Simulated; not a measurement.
Two runs on PtI₂

The structure comes from a relaxation in the same program, started in the CdI2 type, and has space group P-3m1. Whether it is a known phase or the ground state wasn't checked.

First run: DFT, PBE, all-electron LAPW, scalar-relativistic.

Command: `dft run input.yaml --threads 1 --pin off --max-ram 3072MiB --backend cpu --events-out ev --progress --plain --runs-dir out` The run took about 190 s on 1 thread of a shared machine.

```yaml
crystal:
  lattice:
    - [4.1428487663, 0.0, 0.0]
    - [-2.0714243832, 3.5878122757, 0.0]
    - [0.0, 0.0, 6.0201411955]
  atoms:
    - { symbol: Pt, position: [0.0, 0.0, 0.0] }
    - { symbol: I, position: [0.3333333333, 0.6666666667, 0.2493401034] }
    - { symbol: I, position: [0.6666666667, 0.3333333333, 0.7506598966] }
kpoints:
  mp_grid: { grid: [10, 10, 6] }
  band_path:
    path:
      - [0.0, 0.0, 0.0]
      - [0.5, 0.0, 0.0]
      - [0.3333333333, 0.3333333333, 0.0]
      - [0.0, 0.0, 0.0]
      - [0.0, 0.0, 0.5]
      - [0.5, 0.0, 0.5]
      - [0.3333333333, 0.3333333333, 0.5]
      - [0.0, 0.0, 0.5]
      - [0.5, 0.0, 0.5]
    npoints: 8
scf:
  occupations: { method: fermi_dirac, width: 0.05 }
hamiltonian:
  xc: pbe
  pseudopotentials: { kind: all_electron, lapw: { basis_error: 0.0005 } }
output:
  forces: true
  stress: true
  eigenvalues: true
  fatbands: true
  populations: true
  dos: { projected: true, de: 0.2, e_range: [-14, 8] }
```

Result: converged; pressure 0.02 GPa; no gap on the k mesh; 9 SCF iterations.

Spin–orbit coupling is left out, though it moves levels of the heavy atoms by tenths of an eV or more.

The input is then changed:

```diff
@@ -23,5 +23,5 @@
     npoints: 8
 scf:
-  occupations: { method: fermi_dirac, width: 0.05 }
+  occupations: { method: cold, width: 0.005 }
 hamiltonian:
   xc: pbe
@@ -31,6 +31,4 @@
   stress: true
   eigenvalues: true
-  fatbands: true
   populations: true
-  dos: { projected: true, de: 0.2, e_range: [-14, 8] }
```

Task: Predict the outcome of the changed run.

Result: It converged; energy at zero smearing +0.2 meV/atom from the first run; pressure -0.06 GPa; largest force 0.023 eV/Å; no gap on the k mesh; 10 SCF iterations.
